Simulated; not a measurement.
All numbers below come from an electronic-structure code, DFT PBE, scalar-relativistic, plane waves, PAW. All cells share a 420 eV cutoff and Γ-centred k meshes spaced about 0.3 Å⁻¹ or finer (0.25 for metals, 2π included). No spin polarisation in the final relaxations.

Each of these unrelaxed guesses is relaxed in cell and atoms within its symmetry. A guess keeps its type if space group and coordination stay and the shape of the cell changes little (axis ratios within about 15 %, angles within 6°); the volume may change.

1. Nb3B5

```
CELL_PARAMETERS angstrom
4.34585 0.00000 0.00000
0.00000 4.34585 0.00000
0.00000 0.00000 5.04992
ATOMIC_POSITIONS crystal
Nb 0.50000 0.00000 0.20039
Nb 0.00000 0.50000 0.20039
Nb 0.50000 0.50000 0.34516
B 0.19293 0.19293 0.59610
B 0.80707 0.80707 0.59610
B 0.80707 0.19293 0.59610
B 0.19293 0.80707 0.59610
B 0.00000 0.00000 0.12380
```

2. Be2Se3

```
CELL_PARAMETERS angstrom
3.60000 0.00000 0.00000
0.00000 3.60000 0.00000
0.00000 0.00000 7.50000
ATOMIC_POSITIONS crystal
Be 0.00000 0.50000 0.16700
Be 0.50000 0.00000 0.83300
Se 0.00000 0.00000 0.00000
Se 0.50000 0.50000 0.66000
Se 0.50000 0.50000 0.34000
```

3. LiAl3O

```
CELL_PARAMETERS angstrom
2.85000 0.00000 0.00000
-1.42500 2.46817 0.00000
0.00000 0.00000 18.40000
ATOMIC_POSITIONS crystal
Li 0.66667 0.33333 0.12500
Li 0.33333 0.66667 0.87500
Al 0.00000 0.00000 0.00000
Al 0.00000 0.00000 0.75000
Al 0.66667 0.33333 0.62500
Al 0.00000 0.00000 0.25000
Al 0.33333 0.66667 0.37500
Al 0.00000 0.00000 0.50000
O 0.33333 0.66667 0.05400
O 0.66667 0.33333 0.94600
```

4. LiAl3O

```
CELL_PARAMETERS angstrom
2.85000 0.00000 0.00000
-1.42500 2.46817 0.00000
0.00000 0.00000 9.20000
ATOMIC_POSITIONS crystal
Li 0.66667 0.33333 0.25000
Al 0.00000 0.00000 0.00000
Al 0.00000 0.00000 0.50000
Al 0.33333 0.66667 0.75000
O 0.33333 0.66667 0.10900
```

Task: Which guesses survive the relaxation?

Result: Guesses 2, 3 and 4 keep their type.

```csv
guess,kept,start group,end group,V start (Å³/atom),V end,"b/a and c/a, end over start",nearest neighbours start,nearest neighbours end
1,no,P4mm,P4mm,11.9,10.4,"1.00, 0.56","B 2/4, Nb 4/8","B 3/4, Nb 4/10"
2,yes,P-4m2,P-4m2,19.4,20.6,"1.00, 0.91","Be 4, Se 3/4","Be 4, Se 3/4"
3,yes,P-3m1,P-3m1,12.9,13.3,"1.00, 1.03","Al 6/12, Li 3, O 6","Al 6/12, Li 3, O 6"
4,yes,P3m1,P3m1,12.9,13.4,"1.00, 0.99","Al 3/12, Li 3, O 6","Al 3/12, Li 3, O 6"
```

Neighbours count within 15 % of an atom's shortest distance; end groups are read at 0.02 Å (0.05 Å in metals).

With atoms moved at random, LiAl3O P-3m1 came back. Without a clear test, and held by symmetry: Nb3B5 P4mm, Be2Se3 P-4m2 and LiAl3O P3m1.

In counts of neighbours, a slash parts the counts of unlike sites.

Time and hardware: 8 of the runs behind this (PBE cell relaxation; inputs of 5 to 10 atoms) took 6.8 to 92 s of wall time each (median 34 s), on one thread of various AMD EPYC and Intel Xeon processors. Launch command: `dft run input.yaml --threads 1 --pin off --max-ram 2560MiB --backend cpu --events-out ev --progress --plain --runs-dir out`. The hosts were shared with other jobs. The program was a development build.
